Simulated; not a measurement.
# Strain and the gap of BeSe (zincblende)

BeSe in the zincblende structure, relaxed with r2SCAN. Space group F-43m (No. 216), cubic; conventional cell a = 5.162 Å, 17.19 Å³ an atom. Around Be lie 4 Se at 2.24 Å; around Se lie 4 Be at 2.24 Å.

The axes x, y and z are those of this cell:
```
CELL_PARAMETERS angstrom
0.00000 2.58104 2.58104
2.58104 0.00000 2.58104
2.58104 2.58104 0.00000
ATOMIC_POSITIONS crystal
Be 0.00000 0.00000 0.00000
Se 0.25000 0.25000 0.25000
```

Unstrained: PBE gives an indirect gap of 2.656 eV, from Γ to X; the least direct gap is 4.289 eV at Γ. r2SCAN gives an indirect gap of 3.125 eV, from Γ to X; the least direct gap is 5.036 eV at Γ. With HSE06 the valence top lies at Γ and the conduction bottom at X, 3.489 eV higher; the smallest vertical gap, at Γ, is 5.375 eV. Meshes: PBE 8×8×8, r2SCAN 8×8×8, HSE06 6×6×6. Strains are changes of length per length. After each strain the atoms were relaxed again with r2SCAN within the symmetry that the strain leaves, so tilts or polar shifts that break it weren't tested; points keep the names that they have in the unstrained zone. The values are computed, spin-unpolarised, and not measurements.

Changes of the least gap in eV (an overlap counts as a negative gap):

| strain | volume change (%) | space group | PBE | r2SCAN | HSE06 | G0W0@PBE (mesh) | energy rise, r2SCAN (meV/atom) |
| --- | --- | --- | --- | --- | --- | --- | --- |
| epitaxial +0.5 % in the plane normal to [111], free normal strain -0.19 % | +0.8 | R3m | -0.016 | -0.018 | -0.015 | -0.02 | 0.5 |
| uniaxial +2.5 % along x | +2.5 | I-4m2 | -0.048 | -0.053 | -0.049 | -0.05 | 4.4 |
| isotropic +4.0 % on every length | +12.5 | F-43m | +0.218 | +0.212 | +0.225 | +0.22 | 55.1 |
| uniaxial +4.0 % along [111] | +4.0 | R3m | -0.024 | -0.033 | -0.024 | -0.03 | 13.9 |

Unstrained, G0W0@PBE with 143 empty bands, a screening cutoff of 150 eV and a 6×6×6 mesh gives 3.82 eV on its mesh; the band count follows the volume. No extrapolation in bands, cutoff or mesh was made for G0W0.

Epitaxial +0.5 % in the plane normal to [111], free normal strain -0.19 %. HSE06: the gap goes from 3.489 to 3.474 eV (-0.015 eV); with r2SCAN the top three valence levels at Γ, degenerate before, become 1+2 from the top over 50 meV. Stress change with r2SCAN, compression positive: xx -0.63, yy -0.63, zz -0.63, xy +0.32, xz +0.32, yz +0.32 GPa.

Uniaxial +2.5 % along x, other directions held. HSE06: the gap goes from 3.489 to 3.440 eV (-0.049 eV); with r2SCAN the top three valence levels at Γ, degenerate before, become 2+1 from the top over 141 meV. Stress change with r2SCAN, compression positive: xx -3.27, yy -1.18, zz -1.18 GPa.

Isotropic +4.0 % on every length. HSE06: the gap goes from 3.489 to 3.714 eV (+0.225 eV). Stress change with r2SCAN, compression positive: xx -7.47, yy -7.47, zz -7.47 GPa. For HSE06, dE_g/d ln V = 1.9 eV over this step.

Uniaxial +4.0 % along [111], other directions held. HSE06: the gap goes from 3.489 to 3.465 eV (-0.024 eV); with r2SCAN the top three valence levels at Γ, degenerate before, become 2+1 from the top over 262 meV. Stress change with r2SCAN, compression positive: xx -2.80, yy -2.80, zz -2.80, xy -1.70, xz -1.70, yz -1.70 GPa.

Spin-orbit coupling is left out.

The meshes of the hybrids are coarse, so their gaps aren't converged to the digits shown.

The splittings at Γ are without spin-orbit coupling, which regroups them where it is of like size or larger.

Run times: 20 timed runs behind this (inputs of 2 atoms) took 0.36 to 61 s of wall time each (median 7.5 s), on 2 threads (processor not recorded). For example: PBE single point (5 runs), 0.36 to 0.66 s each; r2SCAN single point (5 runs), 0.74 to 1.4 s each; HSE06 single point (5 runs), 14 to 18 s each. The times give a sense of scale, and aren't a controlled comparison. The program was a development build.
